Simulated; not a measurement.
The structure comes from a relaxation in the same program, started in the sc type, and has space group Pm-3m. Whether it is a known phase or the ground state wasn't checked.

An input for Lu: DFT, r2SCAN, all-electron LAPW, scalar-relativistic.

```yaml
crystal:
  lattice:
    - [3.202831411, 0.0, 0.0]
    - [0.0, 3.202831411, 0.0]
    - [0.0, 0.0, 3.202831411]
  atoms:
    - { symbol: Lu, position: [0.0, 0.0, 0.0] }
kpoints:
  mp_grid: { grid: [13, 13, 13] }
  band_path:
    path:
      - [0.0, 0.0, 0.0]
      - [0.0, 0.5, 0.0]
      - [0.5, 0.5, 0.0]
      - [0.0, 0.0, 0.0]
      - [0.5, 0.5, 0.5]
      - [0.0, 0.5, 0.0]
      - [0.5, 0.5, 0.5]
      - [0.5, 0.5, 0.0]
    npoints: 5
scf:
  occupations: { method: fermi_dirac, width: 0.03 }
hamiltonian:
  xc: r2scan
  pseudopotentials: { kind: all_electron, lapw: { basis_error: 0.00025 } }
output:
  forces: true
  stress: true
  eigenvalues: true
```

Set-up and iterations as logged by the program (the results part is left out, to be predicted):

```
LAPW: plane waves up to 7.947 Å⁻¹, error target 2.5e-4 eV per atom; small_component_spin mean_spin; Lu in spheres of 1.601 Å, 35 of its electrons in bands, Dirac shells []
Engine: dft
Pseudopotentials: kind: all_electron
Pseudopotential: Lu, LAPW, valence charge 35, Koelling and Harmon's equation, gaussian nucleus
Functional definition: r2SCAN
  parameter k0 = 0.174
  parameter k1 = 0.065
  parameter a1 = 4.9479
  exchange = r2scan_x(k0 = k0, k1 = k1, a1 = a1)
  correlation = r2scan_c
Crystal: 1 atoms, lattice volume = 32.855 Å³
Basis set: ecut = 240.6041838249592 eV, 257 PW (Γ), exchange–correlation at level 3
Bands: 22, of which v1, the nominal top of the filled ones, is band 18 counted from 1 (17 counted from 0)
Symmetry: 48 space group operations
Space group: Pm-3m (ITA 221), of the structure as read, at distance tolerance 3.2e-5 Å
k-points: 84 of 2197
Non-local potential: Lu, projectors of the file, none
Initial density: superposition of atomic densities (chi_scale 0.1, normalization cell)
Initial wavefunctions: plane waves of lowest kinetic energy (no species holds an atomic orbital)
Functional: x = r2scan, c = r2scan; τ floored in thin density (d = 2e-4 eV/Å³)
iter 1 solved again at ethr=3.11e-4 eV; its pass at ethr=1.00e-1 eV (dr2=1.09e-1 eV) is discarded
SCF iter   1: F=—  HF=-396284.463588 eV  |F-HF|=—  |Δ(HF+E_count)|=         —  Δρ=1.30e-2  dr2=1.09e-1  dr2_τ=1.74e-1  ethr=3.11e-4  ⟨swp⟩=2.8  Hψ=11707  notcnv=0
SCF iter   2: F=—  HF=-396284.472761 eV  |F-HF|=—  |Δ(HF+E_count)|=   9.17e-3  Δρ=6.71e-3  dr2=2.67e-2  dr2_τ=1.40e-1  ethr=3.11e-4  ⟨swp⟩=2.0  Hψ=5880  notcnv=0
iter 3 solved again at ethr=4.94e-6 eV; its pass at ethr=7.62e-5 eV (dr2=1.73e-3 eV) is discarded
SCF iter   3: F=—  HF=-396284.506444 eV  |F-HF|=—  |Δ(HF+E_count)|=   3.37e-2  Δρ=1.90e-3  dr2=1.73e-3  dr2_τ=4.37e-1  ethr=4.94e-6  ⟨swp⟩=2.0  Hψ=9827  notcnv=0
SCF iter   4: F=—  HF=-396284.489696 eV  |F-HF|=—  |Δ(HF+E_count)|=   1.67e-2  Δρ=1.18e-3  dr2=3.76e-4  dr2_τ=2.27e-2  ethr=4.94e-6  ⟨swp⟩=2.5  Hψ=5597  notcnv=0
SCF iter   5: F=—  HF=-396284.491576 eV  |F-HF|=—  |Δ(HF+E_count)|=         —  Δρ=1.37e-4  dr2=2.59e-6  dr2_τ=4.49e-5  ethr=1.07e-6  ⟨swp⟩=3.0  Hψ=6019  notcnv=0
the basis was enlarged: its passes take 2.1 MiB over the memory plan, 1 of 1 planned eigensolver slots
SCF iter   6: F=—  HF=-396284.491644 eV  |F-HF|=—  |Δ(HF+E_count)|=   6.87e-5  Δρ=2.74e-5  dr2=1.19e-7  dr2_τ=4.70e-8  ethr=7.40e-9  ⟨swp⟩=3.7  Hψ=6353  notcnv=0
SCF iter   7: F=—  HF=-396284.491648 eV  |F-HF|=—  |Δ(HF+E_count)|=   3.66e-6  Δρ=4.81e-6  dr2=4.95e-9  dr2_τ=1.06e-7  ethr=3.41e-10  ⟨swp⟩=3.9  Hψ=6272  notcnv=0
SCF iter   8: F=-396284.491648 eV  HF=-396284.491648 eV  |F-HF|=1.22e-9  |Δ(HF+E_count)|=   4.05e-8  Δρ=1.14e-6  dr2=3.50e-10  dr2_τ=1.07e-9  ethr=1.41e-11  ⟨swp⟩=3.0  Hψ=5905  notcnv=0
```

**Question.** What pressure will this run report?

**Answer.** -0.72 GPa (positive in compression).

**Question.** Is there a band gap?

**Answer.** none: with an odd electron count and no spin polarisation the bands can't all be full, a metal in this set-up (spin order or a larger cell could open a gap).

Time and hardware: the run behind this took 15 s (wall time) on one thread (processor not recorded). The program was a development build.
